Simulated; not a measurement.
A crystal relaxed with r2SCAN in a plane-wave code has space group Cm (No. 8) and a = 10.837 Å, b = 3.919 Å, c = 7.636 Å, β = 110.7°.

```
atom  site       x       y       z
  Xx    2a  0.9783  0.0000  0.9868
  Xx    2a  0.7576  0.5000  0.3695
   O    2a  0.9643  0.5000  0.4759
   O    2a  0.7206  0.5000  0.0917
   O    2a  0.5524  0.5000  0.2681
   O    2a  0.8036  0.0000  0.4126
  Xx    2a  0.5112  0.5000  0.5084
  Si    2a  0.7408  0.5000  0.8742
   O    2a  0.9162  0.5000  0.9560
   O    2a  0.7177  0.5000  0.6293
   O    2a  0.5635  0.5000  0.7902
   O    2a  0.7737  0.0000  0.8873
```

With r2SCAN the valence top lies at k = (0.240, -1/4, -1/2) and the conduction bottom at Γ, 4.54 eV higher; the smallest vertical gap, at L₂, is 4.71 eV. With HSE06 the valence top lies at k = (0.240, -1/4, -1/2) and the conduction bottom at Γ, 5.68 eV higher; the smallest vertical gap, at L₂, is 5.89 eV. With PBE the valence top lies at D₂–A (0.10 of the way from D₂) and the conduction bottom at Γ, 4.01 eV higher; the smallest vertical gap, at L₂, is 4.23 eV. Meshes: r2SCAN 8×8×4, HSE06 4×4×2, PBE 8×8×4. r2SCAN's ε∞ is 3.8 along all three axes, to this precision.

**Question.** Which element is Xx?
A. Ti
B. Zr
C. Hf
D. Sn

**Answer.** C. Xx is Hf: a 12-atom cell of Hf3SiO8 built on the anatase structure (relaxed group Cm). Around Hf lie 6 O at 2.01–2.46 Å; around Hf lie 6 O at 2.01–2.17 Å; around O lie 3 Hf at 2.02–2.10 Å; around O lie 1 Si at 1.75 Å and 2 Hf at 2.01–2.46 Å; around O lie 3 Hf at 2.01–2.08 Å; around O lie 3 Hf at 2.02–2.11 Å; around Hf lie 6 O at 2.02–2.11 Å; around Si lie 6 O at 1.75–1.99 Å (further sites aren't listed).

Note: simulated data, non-magnetic, for a generated structure that need not be the stable one.

Spin-orbit coupling is left out.

Where an edge lies off the special points, it is a point of the mesh or the k point where a search put PBE's edge or least direct gap, reused for the other functionals, whose own edges may lie a little apart.

Coordinates of k points refer to the reciprocal vectors of the primitive cell of the runs.

The meshes of the hybrids are coarse, so their gaps aren't converged to the digits shown.

For a response run the program warns that the ground state's bands aren't all converged, so ε∞ carries an extra error.

Time and hardware: 7 timed runs behind this (inputs of 12 atoms) needed 13 s to 3.3 min of wall time each (median 80 s), on one NVIDIA H100 GPU, with 2 threads of AMD EPYC 7R13 (Zen 3). Of these: PBE band structure, 13 s; r2SCAN single point, 24 s; r2SCAN relaxation, 46 s; HSE06 single point, 80 s; PBE relaxation, 1.9 min. Each time covers all that its run computed. The hosts were shared with other jobs. The program was a development build.
